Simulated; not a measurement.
What strain does to BeCdO2 (ordering on zincblende)

BeCdO2 as one 4-atom ordering (R3m) on the zincblende lattice, relaxed with r2SCAN. It is trigonal, R3m (No. 160); a = 3.049 Å, c = 16.336 Å in the conventional setting, 10.96 Å³ an atom. Be has 4 O at 1.55–1.84 Å; Cd has 4 O at 2.14 Å; O has 3 Be at 1.84 Å and 1 Cd at 2.14 Å; O has 1 Be at 1.55 Å and 3 Cd at 2.14 Å.

The axes x, y and z are those of this cell:
```
CELL_PARAMETERS angstrom
1.52433 0.88007 5.44536
-1.52433 0.88007 5.44536
0.00000 -1.76015 5.44536
ATOMIC_POSITIONS crystal
Be 0.99516 0.99516 0.99516
Cd 0.49262 0.49262 0.49262
O 0.36164 0.36164 0.36164
O 0.90058 0.90058 0.90058
```

Unstrained: The PBE gap is direct at Γ: 0.881 eV. r2SCAN gives a direct gap of 1.260 eV at Γ. HSE06 gives a direct gap of 2.247 eV at Γ. Meshes: PBE 10×10×10, r2SCAN 10×10×10, HSE06 6×6×6. Strains are changes of length per length. After each strain the atoms were relaxed again with r2SCAN in this cell and within any symmetry left, so distortions that break it or need a larger cell weren't tested; points keep the names that they have in the unstrained zone. Under uniaxial strain the other axes carry as much stress as the strained one: the cell is very soft in shear and may be mechanically unstable. Spin-unpolarised throughout. Whether this structure exists isn't addressed.

Changes of the least gap in eV (an overlap counts as a negative gap):
```
                                                       strain  volume change (%)  space group     PBE  r2SCAN   HSE06  energy rise, r2SCAN (meV/atom)
epitaxial +2.12 % in the xy plane, free normal strain -0.97 %               +3.3          R3m  +0.111  +0.123  +0.122                             6.0
                                     uniaxial +3.96 % along x               +4.0           Cm  +0.041  +0.050       –                             5.0
```

Epitaxial +2.12 % in the xy plane, free normal strain -0.97 %. HSE06: the gap goes from 2.247 to 2.369 eV (+0.122 eV). Stress change with r2SCAN, compression positive: xx -3.96, yy -3.96, zz -0.01 GPa.

Uniaxial +3.96 % along x, other directions held. r2SCAN: the gap goes from 1.260 to 1.310 eV (+0.050 eV). Stress change with r2SCAN, compression positive: xx -3.30, yy -3.42, zz -3.12, yz +0.18 GPa.

Spin-orbit coupling is left out.

Wall-clock times with 4 atoms in the input: PBE single point (2 runs), 3.4 to 7.8 s each on 4 threads; PBE band structure, 9.7 s on 2 threads; r2SCAN single point (3 runs), 8.2 to 19 s each on 2 to 4 threads; r2SCAN relaxation, 36 s on 2 threads; PBE relaxation, 77 s on 2 threads; HSE06 single point (2 runs), 69 s to 1.9 min each on 2 to 4 threads. They ran on Arm Neoverse V1. Launch command of the longest: `dft run input.yaml --threads 2 --pin off --max-ram 2211MiB --backend cpu --events-out ev --progress --plain --runs-dir out`. The times give a sense of scale, and aren't a controlled comparison. The hosts were shared, and the program was a development build.
